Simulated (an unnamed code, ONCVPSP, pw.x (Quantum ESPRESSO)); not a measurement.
# lanthanum (bcc): variants of one ONCV potential in the solid

* Element: lanthanum
* Generator: ONCVPSP 4.0.1
* Type: optimised norm-conserving Vanderbilt (ONCV)
* Functional: PBE
* Relativity: scalar-relativistic
* Frozen core: [Kr] 4d10
* Valence charge: 11
* Reference configuration: 5s2 5p6 5d1 6s1.75 (charge +0.25)
* Partial waves: 5s+6s: rc 2.40 bohr, ncon 4, nbas 8, qcut 4.2 1/bohr, 2 projectors; 5p: rc 3.00 bohr, ncon 4, nbas 8, qcut 3.9 1/bohr, 1 projector; 5d: rc 3.50 bohr, ncon 3, nbas 8, qcut 3.9 1/bohr, 2 projectors, debl 3.7 Ha; f scattering state at 0.08 Ha: rc 3.80 bohr, ncon 4, nbas 7, qcut 3.1 1/bohr, 1 projector
* Local potential: polynomial inside 1.95 bohr (lpopt 2, dvloc0 0 Ha)
* Core correction: Teter function, fcfact 5.75, rcfact 1.6

In the f channel the program set the typed energies aside and used -0.209 Ha.

Crystal test: bcc La in pw.x 7.5, no spin, 11³ k-points, Fermi–Dirac smearing 0.01 Ry, cutoffs set for each file from its atomic test. The reference is all-electron LAPW (unnamed code) with the same functional, mesh and smearing; V0 and B0 come from Birch–Murnaghan fits to the pressures at five volumes. Errors are pseudo minus all-electron; Δ is the rms difference of the E(V) curves that follow from these fits, minima aligned, over ±6 % about the mean V0. Mesh and smearing are coarse, so the numbers serve the comparison and aren't converged zero-temperature values; the lattice is a test structure that the element need not adopt.

All-electron: a0 = 4.241 Å (V0 = 38.13 Å³/atom), B0 = 25.4 GPa.

Base: The largest radius (3.80 bohr) exceeds half the bond length (3.46 bohr), so the spheres overlap, which is one possible source of error among others. This is a poor potential for the solid.

1 further variants are left out: they gave no file fit for a test, a broken result, the same result as the base, or pressures whose basis-set error rivals the error shown.

A dash in a converged row means that the minimum lies outside the volumes sampled.

| change | cutoffs (Ry) | pw.x | a0 (Å) | a0 error (%) | B0 error (%) | Δ (meV/atom) | mean pressure error (GPa) |
| --- | --- | --- | --- | --- | --- | --- | --- |
| base | 50/200 | converged; energies reset by the program | – | – | – | – | +2.28 |
| all radii but the core radius scaled by about 0.84 (s 2.02, p 2.54, d 2.96, f 3.20 bohr); local potential polynomial inside 1.64 bohr (lpopt 2, dvloc0 0 Ha) | 95/380 | converged; energies reset by the program | 4.253 | +0.29 | +1.4 | 1.9 | +0.24 |
| all radii but the core radius scaled by about 0.94 (s 2.26, p 2.84, d 3.30, f 3.60 bohr); local potential polynomial inside 1.84 bohr (lpopt 2, dvloc0 0 Ha) | 50/200 | converged; energies reset by the program | 4.267 | +0.62 | -0.3 | 4.0 | +0.49 |
| all radii but the core radius scaled by about 1.17 (s 2.80, p 3.50, d 4.08, f 4.44 bohr); local potential polynomial inside 2.28 bohr (lpopt 2, dvloc0 0 Ha) | 50/200 | converged; energies reset by the program | – | – | – | – | +11.27 |
| all radii but the core radius scaled by about 1.29 (s 3.10, p 3.88, d 4.52, f 4.92 bohr); local potential polynomial inside 2.52 bohr (lpopt 2, dvloc0 0 Ha) | 50/200 | failed (cdiaghg: S matrix not positive definite) | – | – | – | – | – |

Timing: 5 of the runs behind this (ONCVPSP) took 4.4 to 6 s of wall time each (median 4.7 s), on one thread of Intel Xeon Platinum 8488C. Launch command: `oncvpsp.x < La.dat > La.out`. The hosts were shared with other jobs, which can slow a run.
